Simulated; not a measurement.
# Run, Ba2ZnMoO6

The input, for the program (plane waves, PAW):

```yaml
crystal:
  lattice:
    - [0.0, 4.071624, 4.071624]
    - [4.071624, 0.0, 4.071624]
    - [4.071624, 4.071624, 0.0]
  atoms:
    - { symbol: Ba, position: [0.25, 0.25, 0.25] }
    - { symbol: Ba, position: [0.75, 0.75, 0.75] }
    - { symbol: Zn, position: [0.0, 0.0, 0.0] }
    - { symbol: Mo, position: [0.5, 0.5, 0.5] }
    - { symbol: O, position: [0.73797, 0.26203, 0.26203] }
    - { symbol: O, position: [0.26203, 0.73797, 0.26203] }
    - { symbol: O, position: [0.26203, 0.73797, 0.73797] }
    - { symbol: O, position: [0.73797, 0.26203, 0.73797] }
    - { symbol: O, position: [0.26203, 0.26203, 0.73797] }
    - { symbol: O, position: [0.73797, 0.73797, 0.26203] }
  symmetry: { tolerance: 0.0003 }
kpoints:
  mp_grid: { grid: [6, 6, 6], shift: [0, 0, 0] }
  band_path:
    path:
      - [0.375, 0.375, 0.75]
      - [0.0, 0.0, 0.0]
      - [0.5, 0.5, 0.5]
      - [0.5, 0.25, 0.75]
      - [0.5, 0.0, 0.5]
    npoints: 13
magnetization:
  spin_polarized: false
scf:
  occupations: { method: fermi_dirac }
  lower_state_search: "off"
  max_iter: 200
hamiltonian:
  pseudopotentials: { kind: paw }
  xc: revpbe
basis:
  ecutwfc: 420
  fft_grid_basis: typed
output:
  forces: true
  stress: true
  eigenvalues: true
  bader: true
  populations: true
  elf: true
  write_potential: true
  volumetric_format: npy
  dos:
    e_range: [-12, 8]
    de: 0.05
    projected: { site_lists: { Ba: [Ba], Mo: [Mo], O: [O], Zn: [Zn] } }
checkpoint:
  read: saved_state
```

The run starts from an earlier solution of this cell. 

Excerpt of what it printed:

```
Free energy (F): -23617.0558 eV
Harris-Foulkes:  -23617.0558 eV  (|F-HF|=2.04e-9)
Internal energy: -23617.0558 eV  (E = F + TS)
E sigma→0 (E₀):  -23617.0558 eV
Entropy (-TS):    0.0000 eV (-0.001 meV/atom)
Fermi energy:    11.0540 eV
--- Per-component energies (eV) ---
  E_band       = -67.2989
  E_kinetic    = 1962.8481
  E_local      = -5451.1642  (includes V_loc(G=0)·N_el)
  E_nonlocal   = 1155.4968
  E_hartree    = 2108.4601
  E_xc         = -1105.2086
  E_vxc        = -1121.7802  (∫ρ·V_xc dr)
  E_paw        = -16460.2550  (= ΣΔE_a)
  E_vpaw       = -829.6380  (= ΣTr[D̂ρ^β])
  E_aug_tail   = 0.0139  (compensation charges beyond the density's cutoff)
  E_ewald      = -5826.9613
  E_core_change = -0.2856  (= ΣΔE_core)
  E_smearing   =  0.0000  (= −TS)
--- Forces (eV/Å), atoms counted from 1 ---
  atom   1  Ba     0.0000     0.0000     0.0000
  atom   2  Ba     0.0000     0.0000     0.0000
  atom   3  Zn     0.0000     0.0000     0.0000
  atom   4  Mo     0.0000     0.0000     0.0000
  atom   5  O      0.1258     0.0000     0.0000
  atom   6  O      0.0000     0.1258     0.0000
  atom   7  O     -0.1258     0.0000     0.0000
  atom   8  O      0.0000    -0.1258     0.0000
  atom   9  O      0.0000     0.0000     0.1258
  atom  10  O      0.0000     0.0000    -0.1258
--- Stress (GPa, compression-positive) ---
        4.3802       0.0000       0.0000
        0.0000       4.3802       0.0000
        0.0000       0.0000       4.3802
  P = ⅓ Tr σ = 4.3802 GPa (43.802 kbar)
--- Löwdin populations: 10 sites ---
  site symbol       q [e]
     0     Ba      8.2365
     1     Ba      8.2365
     2     Zn     10.5261
     3     Mo     12.5296
     4      O      6.9401
     5      O      6.9401
     6      O      6.9401
     7      O      6.9401
     8      O      6.9401
     9      O      6.9401
  spilling = 0.0101 (of n_electrons = 82.0000)
```

Origin: a known structure type with other elements, at an estimated volume, so it need not be a known compound. Caveats: forces of this functional can be a tenth off on these datasets.

Time and hardware: the run behind this (10 atoms in its input) took 39 s of wall time on 2 threads (processor not recorded). The program was a development build.
